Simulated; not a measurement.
An input (plane waves, PAW) for YAs in the rocksalt structure that has something wrong with it:

```yaml
crystal:
  lattice:
    - [0.0, 2.9130220291, 2.9130220291]
    - [2.9130220291, 0.0, 2.9130220291]
    - [2.9130220291, 2.9130220291, 0.0]
  atoms:
    - { symbol: "Y", position: [0.5, 0.5, 0.5] }
    - { symbol: As, position: [0.0, 0.0, 0.0] }
basis:
  ecutwfc: "80 eV"
  ecutrho_ratio: 4
kpoints:
  mp_grid: { grid: [10, 10, 10] }
hamiltonian:
  xc: pbe
scf:
  occupations: { method: gaussian, width: 0.05 }
  max_iter: 50
output:
  forces: true
  stress: true
```

Launched as:
```sh
dft run input.yaml --threads 2 --pin off --max-ram 2662MiB --backend cpu --events-out ev --progress --plain --runs-dir out
```

Task: What is wrong with it?

Result: A cutoff far too low. Against the sound input: basis.ecutwfc: 420 → "80 eV" (the cap on iterations is only a precaution).

What the program printed:

```
Warning: basis.ecutwfc = 80 eV is below the records' recommended 420 eV, and the density's cutoff is lower with it unless basis.ecutrho_ratio is high enough to keep the records' density cutoff: compare with a run at a higher cutoff
Warning: basis.ecutrho_ratio = 4 (ecutrho = 320 eV) is below the records' recommended 1680 eV
```

SCF trace (energy estimate counted from the last row):
| iteration | ΔE (eV) | density residual (eV) |
| --- | --- | --- |
| 1 | -126.942 | 9.99e1 |
| 2 | -17.168 | 1.59e1 |
| 3 | -0.663 | 4.96e-1 |
| 4 | 6.2e-04 | 2.07e-2 |
| 5 | 6.1e-04 | 2.97e-4 |
| 6 | 8.5e-04 | 6.25e-7 |
| 7 | -1.0e-06 | 5.10e-6 |
| 8 | 0.000 | 1.25e-6 |
| 9 | 0.000 | 3.81e-8 |

```
SCF 1 converged in 9 iterations: F = -8370.578991 eV  dr2 = 3.81e-8
SCF converged after 9 iterations
Free energy (F): -8370.578991 eV
E sigma→0 (E₀):  -8370.578991 eV
Fermi energy:    9.789919 eV
--- Forces (eV/Å), atoms counted from 1 ---
  atom   1  Y      0.00000000     0.00000000     0.00000000
  atom   2  As     0.00000000     0.00000000     0.00000000
--- Stress (GPa, compression-positive) ---
       60.421683       0.000000       0.000000
        0.000000      60.421683       0.000000
        0.000000       0.000000      60.421683
  P = ⅓ Tr σ = 60.4217 GPa (604.217 kbar)
```

The run converged all the same; its pressure of 60 GPa shows the fault against the sound run's. Its energy lies 168683 meV/atom from the sound one. It ran for 0.42 s on 2 threads of Arm Neoverse V2, on a shared host, peak memory 0.25 GiB. The run before the change (PBE, 420 eV, 10×10×10 mesh) gave:

```tsv
run	P (GPa)	gap on the mesh (eV)	cell moment (μB)	largest force component (eV/Å)
sound	0.0	metal	–	0.000
spoiled	60.4	2.58	–	0.000
```

The start was a prototype's sites filled with these elements; the Crystallography Open Database holds the compound in this structure.
